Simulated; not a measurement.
The calculation used DFT PBE, scalar-relativistic, plane waves, PAW. All cells share a 420 eV cutoff and Γ-centred k meshes spaced about 0.3 Å⁻¹ or finer (0.25 for metals, 2π included). Collinear spin in cells that started with moments and kept them past the coarse steps, no spin elsewhere.

Temperature and zero-point effects are left out. All come from trial cells, and lower structures may exist.

**Question.** These unrelaxed guesses for NaMnCl3 are each relaxed within their symmetry. Order them by the energy at which they end, lowest first.
A.

```
Na Mn Cl
1.0
     4.45799    0.00000    0.00000
     0.00000    4.45799    0.00000
     0.00000    0.00000    5.65049
Na Mn Cl
1 1 3
Direct
  0.00000 0.00000 0.00000
  0.50000 0.50000 0.68000
  0.50000 0.50000 0.12010
  0.00000 0.50000 0.52090
  0.50000 0.00000 0.52090
```

B.

```
Na Mn Cl
1.0
     4.91527    0.00000    0.00000
     0.00000    4.91527    0.00000
     0.00000    0.00000    4.91527
Na Mn Cl
1 1 3
Direct
  0.50000 0.50000 0.50000
  0.00000 0.00000 0.00000
  0.00000 0.50000 0.00000
  0.00000 0.00000 0.50000
  0.50000 0.00000 0.00000
```

C.

```
Na Mn Cl
1.0
     4.59219    0.00000    0.00000
     0.00000    4.59219    0.00000
     0.00000    0.00000    6.09019
Na Mn Cl
1 1 3
Direct
  0.50000 0.50000 0.30159
  0.50000 0.50000 0.71168
  0.50000 0.50000 0.01507
  0.50000 0.00000 0.85853
  0.00000 0.50000 0.85853
```

**Answer.** A (ends in P4mm, 0 meV/atom), B (ends in Pm-3m, cubic perovskite type, 45 meV/atom), C (ends in P4mm, 135 meV/atom).

No dispersion correction is applied, so the spacing and binding between layers, chains or molecules are poorly described (P4mm at 27.9 Å³/atom), and this can change margins and order among such cells. No Hubbard U is applied to the 3d shell of Mn. Another magnetic order may lie lower. Cells relaxed within their symmetry can be saddle points. The part of the Crystallography Open Database at hand lists NaMnCl3 in space group No. 148, which no cell shown has. Some types were kept out of the candidates beforehand, so the set may lack a known form.

Timing: 6 of the runs behind this (PBE cell relaxation; inputs of 5 atoms) took 10 s to 2.6 min of wall time each (median 71 s), on one thread of Arm Neoverse V1. Launch command: `dft run input.yaml --threads 1 --pin off --max-ram 2560MiB --backend cpu --events-out ev --progress --plain --runs-dir out`. The hosts were shared, and the program was a development build.
